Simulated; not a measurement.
# AlP: the cost of one run

Program: an electronic-structure code. Level of theory: reference: DFT, r2SCAN, plane waves, PAW. These are calculated values, not measurements.

### Step 1. The system as given

It takes space group P6_3mc (No. 186, hexagonal). The conventional cell has a = 3.867 Å, b = 3.867 Å, c = 6.352 Å, α = 90.00°, β = 90.00°, γ = 120.00°. Around Al (site symmetry 3m) lie 4 P at 2.37 to 2.38 Å. P (site symmetry 3m) has 4 Al at 2.37 to 2.38 Å as nearest neighbours.

Coordinates:

```
CELL_PARAMETERS angstrom
3.86657 0.00000 0.00000
-1.93328 3.34855 0.00000
0.00000 0.00000 6.35211
ATOMIC_POSITIONS crystal
Al 0.33333 0.66667 0.00016
Al 0.66667 0.33333 0.50016
P 0.33333 0.66667 0.37484
P 0.66667 0.33333 0.87484
```

### Step 2. Baseline

input.yaml reads:

```yaml
crystal:
  lattice:
    - [3.8665674782, 0.0, 0.0]
    - [-1.9332837391, 3.3485456615, 0.0]
    - [0.0, 0.0, 6.3521130705]
  atoms:
    - { symbol: Al, position: [0.3333333333, 0.6666666667, 0.0001639888] }
    - { symbol: Al, position: [0.6666666667, 0.3333333333, 0.5001639888] }
    - { symbol: P, position: [0.3333333333, 0.6666666667, 0.3748360112] }
    - { symbol: P, position: [0.6666666667, 0.3333333333, 0.8748360112] }
kpoints:
  mp_grid: { grid: [6, 6, 4] }
hamiltonian:
  xc: r2scan
scf:
  occupations: { method: fixed }
  n_extra_bands: 5
output:
  forces: true
  stress: true
  eigenvalues: true
  write_density: true
  write_potential: true
  elf: true
  volumetric_format: npy
```

The run is started by

```sh
$ dft run input.yaml --threads 4 --pin off --max-ram 3686MiB --backend cpu --events-out ev --progress --plain --runs-dir out
```

What time and memory should one allow on 4 threads of Intel Xeon Platinum 8488C (Sapphire Rapids), shared host?

About 1.6 s, with a peak of 0.59 GiB.
